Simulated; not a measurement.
**InGa₃P₄: phonons across the zone**

The calculation used DFT PBE, scalar-relativistic, plane waves, PAW. Plane waves to 420 eV; Γ-centred k mesh 8×8×4; fixed occupations. No spin polarisation. Phonons by linear response, acoustic sum rule imposed.

Relaxed structure:
```
CELL_PARAMETERS angstrom
3.96515 0.00000 0.00000
0.00000 3.96515 0.00000
0.00000 0.00000 11.28818
ATOMIC_POSITIONS crystal
In 0.50000 0.50000 0.00000
Ga 0.00000 0.00000 0.74027
Ga 0.00000 0.00000 0.25973
Ga 0.50000 0.50000 0.50000
P 0.50000 0.00000 0.85917
P 0.00000 0.50000 0.14083
P 0.50000 0.00000 0.37994
P 0.00000 0.50000 0.62006
```

The structure comes from a generated guess, relaxed at this level; another structure or a mixture of phases may lie lower. The q mesh is coarse, so values between its points are rough.

Force constants from linear response on a 2×2×1 q mesh.

Path: Γ–X–M–Γ–Z–R–A–Z | X–R | M–A. Only the points of the 2×2×1 mesh were computed; the rest is interpolation, which is rough on so few points. On the mesh no mode is imaginary. Distance along the path (Å⁻¹), then the branches (cm⁻¹, negative for imaginary):
```
0.000  0 0 0 68 68 83 83 97 97 139 153 224 309 312 327 328 330 332 332 333 337 356 358 364
0.198  23 27 55 68 77 82 88 98 107 146 159 219 309 315 326 326 329 330 331 333 344 353 354 363
0.396  49 56 68 77 80 86 97 105 125 170 179 207 308 314 325 325 329 330 331 332 346 348 351 360
0.594  57 71 74 76 81 89 95 125 147 183 201 204 308 312 324 324 326 328 331 332 342 342 356 358
0.792  57 68 73 75 89 89 113 114 164 176 208 213 308 315 318 323 326 327 331 332 339 340 357 358
0.990  67 70 74 91 96 98 110 113 168 182 205 209 309 316 318 321 326 327 331 331 342 344 355 356
1.188  73 80 81 94 100 112 121 125 178 195 204 205 309 313 318 318 328 328 330 330 345 349 351 352
1.387  74 84 86 101 105 106 130 135 185 192 219 219 305 305 322 323 327 330 330 331 338 342 355 357
1.585  74 86 86 100 113 114 126 126 191 191 227 227 301 302 325 328 328 329 331 331 331 337 357 359
1.865  68 79 83 96 103 113 133 140 184 185 206 216 307 308 317 321 328 330 330 336 339 344 354 355
2.145  46 65 66 79 107 113 133 136 149 167 177 202 309 316 316 322 329 332 332 340 344 346 349 354
2.425  -3 49 63 74 80 88 100 105 114 149 161 214 311 313 323 325 327 331 333 339 346 350 351 361
2.705  0 0 0 68 68 83 83 97 97 139 153 224 309 312 327 328 330 332 332 333 337 356 358 364
2.740  6 6 10 67 67 83 83 98 98 135 156 224 309 309 327 327 332 332 333 333 337 354 358 365
2.809  18 18 29 64 64 83 83 98 98 120 169 221 309 309 327 327 331 331 333 333 338 352 360 365
2.879  30 30 48 58 58 82 82 99 99 104 181 216 309 309 327 327 331 331 333 333 340 349 361 365
2.949  40 40 51 51 67 82 82 86 100 100 190 211 309 309 327 327 331 331 333 333 343 347 361 365
3.082  42 44 46 49 80 82 82 91 100 103 191 209 309 311 327 327 331 331 332 333 344 346 362 363
3.280  38 44 50 57 83 98 98 116 119 127 188 204 309 316 325 326 327 329 331 333 345 347 358 360
3.479  48 55 60 69 83 95 107 122 154 159 194 202 308 317 319 325 325 328 331 332 346 349 353 357
3.677  58 70 77 82 85 90 98 108 173 181 202 206 308 316 319 321 324 324 331 332 347 349 353 354
3.875  60 74 78 81 94 94 101 102 175 186 202 207 308 317 318 321 322 324 331 332 346 349 353 353
4.073  68 69 74 84 104 117 118 119 173 190 201 203 309 316 317 317 326 327 332 333 344 350 350 352
4.271  70 77 80 91 109 123 128 130 182 196 208 209 310 313 314 316 329 329 331 331 343 349 352 353
4.469  74 88 90 103 110 111 122 122 196 198 221 221 308 310 311 314 328 329 331 331 341 352 352 354
4.708  74 84 90 102 104 116 123 126 195 196 218 220 309 310 312 314 329 329 330 331 342 351 352 354
4.988  64 72 79 83 99 114 140 142 172 177 191 204 309 312 318 318 328 329 335 336 342 348 350 352
5.268  40 44 73 84 90 98 122 129 131 136 185 200 310 316 320 322 326 330 335 337 346 348 352 356
5.548  38 40 51 56 80 84 88 94 101 104 190 208 310 311 326 328 330 330 333 333 344 346 361 362
5.689  57 68 73 75 89 89 113 114 164 176 208 213 308 315 318 323 326 327 331 332 339 340 357 358
5.758  57 69 74 75 89 89 111 112 166 177 207 212 308 316 318 323 326 326 331 332 340 342 357 358
5.828  58 72 76 78 88 89 107 107 170 180 205 210 308 316 318 324 324 324 331 332 343 344 356 356
5.897  58 75 78 82 87 89 101 103 174 184 203 208 308 317 318 322 323 324 331 332 345 347 354 355
5.967  58 77 78 85 86 89 98 101 175 185 202 208 308 317 318 321 322 324 331 332 347 349 353 354
6.002  74 86 86 100 113 113 126 126 191 191 227 227 301 302 324 328 328 328 331 331 331 338 357 359
6.071  74 88 88 101 112 112 124 124 193 193 226 226 302 304 320 324 328 328 331 331 335 342 356 358
6.141  75 90 90 103 111 112 121 121 196 196 225 225 304 306 316 319 328 328 331 331 338 346 355 356
6.210  75 91 91 105 108 111 119 119 198 198 224 224 307 309 312 315 328 328 331 331 341 350 354 354
```

Cost: the PBE phonon run behind this took 17 min on 4 threads of Arm Neoverse V2, with a peak memory of 4.4 GiB. The command was `dft run input.yaml --threads 4 --pin off --max-ram 8192MiB --backend cpu --events-out ev --progress --plain --runs-dir out`. The host was shared, and the program was a development build.
